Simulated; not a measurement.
**Computed properties of LaGa₂N₃ (ordering on rocksalt)**

All numbers come from a plane-wave code. Non-magnetic throughout. Whether this structure exists isn't addressed.

Structure: an ordered 6-atom cell of LaGa₂N₃ on the rocksalt lattice (P-3m1), at its r2SCAN minimum. Space group P-3m1 (No. 164), trigonal; conventional cell a = 3.269 Å, c = 7.877 Å, 12.15 Å³ an atom. La is surrounded by 6 N at 2.48 Å; Ga is surrounded by 6 N at 2.20–2.23 Å; N is surrounded by 3 Ga at 2.20 Å and 3 La at 2.48 Å; N is surrounded by 6 Ga at 2.23 Å.

```
La Ga N
1.0
     3.26916    0.00000    0.00000
    -1.63458    2.83117    0.00000
     0.00000    0.00000    7.87667
La Ga N
1 2 3
Direct
  0.00000 0.00000 0.00000
  0.66667 0.33333 0.65124
  0.33333 0.66667 0.34876
  0.33333 0.66667 0.79501
  0.00000 0.00000 0.50000
  0.66667 0.33333 0.20499
```

Relaxed lattice by functional, symmetry kept:

| functional | k mesh | a (Å) | c (Å) | volume (Å³/atom) |
| --- | --- | --- | --- | --- |
| PBE | 12×12×4 | 3.313 | 7.895 | 12.51 |
| r2SCAN | 12×12×4 | 3.269 | 7.877 | 12.15 |

On this one geometry the levels give:

| level | k mesh | gap (eV) | kind | edges | least direct gap (eV) | rough cost |
| --- | --- | --- | --- | --- | --- | --- |
| PBE | 12×12×4 | none (overlap 0.01) | – | – | – | 30 core-seconds |
| PBE+SOC | 12×12×4 | none (overlap 0.01) | – | – | – | 4 core-minutes |
| r2SCAN | 12×12×4 | 0.28 | indirect | K → M | 0.38 | 50 core-seconds |
| HSE06 | 6×6×2 | 0.77 | indirect | K → M | 0.88 | 6 core-minutes |

All runs use a smearing of 0.02 eV.
Wave cutoffs: 420 eV, 500 eV (r2SCAN).
Costs come from shared machines and give only the order; PBE's includes the band path. The runs had 4 threads of Arm Neoverse N1 (shared host).

The HSE06 gap is indirect, 0.77 eV (K to M), below the direct gap of 0.88 eV at M. With PBE+SOC the bands overlap by 0.01 eV (counted from 1, band 52 peaks at K and band 53 bottoms out at M): no gap.

The levels disagree on the kind of gap: indirect with r2SCAN, HSE06; no gap with PBE, PBE+SOC.

Only the levels marked +SOC include spin-orbit coupling.

Gaps or overlaps of about a tenth of an eV are at the limit of these meshes: between the points read a gap can be smaller or closed.

The meshes of the hybrids are coarse, so their gaps aren't converged to the digits shown.
